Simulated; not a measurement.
Computed with DFT PBE, scalar-relativistic, plane waves, PAW. Settings: cutoff 420 eV, Γ-centred meshes spaced at most about 0.3 Å⁻¹, and about 0.25 Å⁻¹ or finer for metals (2π included), Gaussian smearing. No spin polarisation in the final relaxations.

These are static total energies at zero pressure.

Two relaxed structures of Si₂I:

A.

Space group P4/nmm:1 (No. 129). a = 3.623 Å, b = 3.623 Å, c = 11.687 Å, α = 90.00°, β = 90.00°, γ = 90.00°
```csv
atom,site,symmetry,x,y,z
Si,2c,4mm,0.5000,0.0000,0.9088
Si,2c,4mm,0.5000,0.0000,0.1221
I,2c,4mm,0.5000,0.0000,0.3412
```

B.

Space group P6/mmm (No. 191). a = 4.036 Å, b = 4.036 Å, c = 5.243 Å, α = 90.00°, β = 90.00°, γ = 120.00°
```csv
atom,site,symmetry,x,y,z
Si,2d,-6m2,0.3333,0.6667,0.5000
I,1a,6/mmm,0.0000,0.0000,0.0000
```

**Question.** Which form is favoured at zero pressure, and by what margin per atom?

**Answer.** A is lower, by 117 meV/atom. A has space group P4/nmm (No. 129), 25.6 Å³/atom and no gap on its mesh; B has the AlB2 type, space group P6/mmm (No. 191), 24.7 Å³/atom and no gap. Counting I atoms around Si (those within 1.25 times the shortest such distance or 1.15 times the sum of covalent radii, 1.27 where that leaves under three; the shortest distance is added where it exceeds 1.18 times the sum of covalent radii; a slash parts the counts of unlike sites), A has Si 1/4 from 3.9 Å and B has Si 6 from 3.5 Å. A and B both hold Si–Si nets. Even the lower one lies +0.31 eV/atom against the reference forms of the elements (uncorrected), so neither is stable at this level. In A, Si on its first site has 5 Si at 2.49–2.59 Å; around Si on its second site lie 5 Si at 2.49–2.59 Å and 1 I at 2.56 Å; around I lies 1 Si at 2.56 Å. In B, Si has 3 Si at 2.33 Å and 6 I at 3.51 Å; around I lie 12 Si at 3.51 Å (long against the sum of covalent radii). Both come from invented guesses.

Weakly bound directions are ill-defined at this level, which has no dispersion term (P4/nmm, P6/mmm), and this can change margins and order among such cells. These runs have no spin–orbit coupling, which can matter for I. In P6/mmm an odd number of electrons in the primitive cell allows no gap without spin; a larger cell or a magnetic state could open one. A magnetic state wasn't ruled out in cells without spin, among them P6/mmm. Cells relaxed within their symmetry can be saddle points.

Run times: of two of the runs behind this (PBE cell relaxation; inputs of 3 to 6 atoms), the shorter took 19 s of wall time and the longer 50 s, on one thread of Intel Xeon 6975P-C (Granite Rapids). Launch command: `dft run input.yaml --threads 1 --pin off --max-ram 2560MiB --backend cpu --events-out ev --progress --plain --runs-dir out`. The hosts were shared with other jobs. The program was a development build.
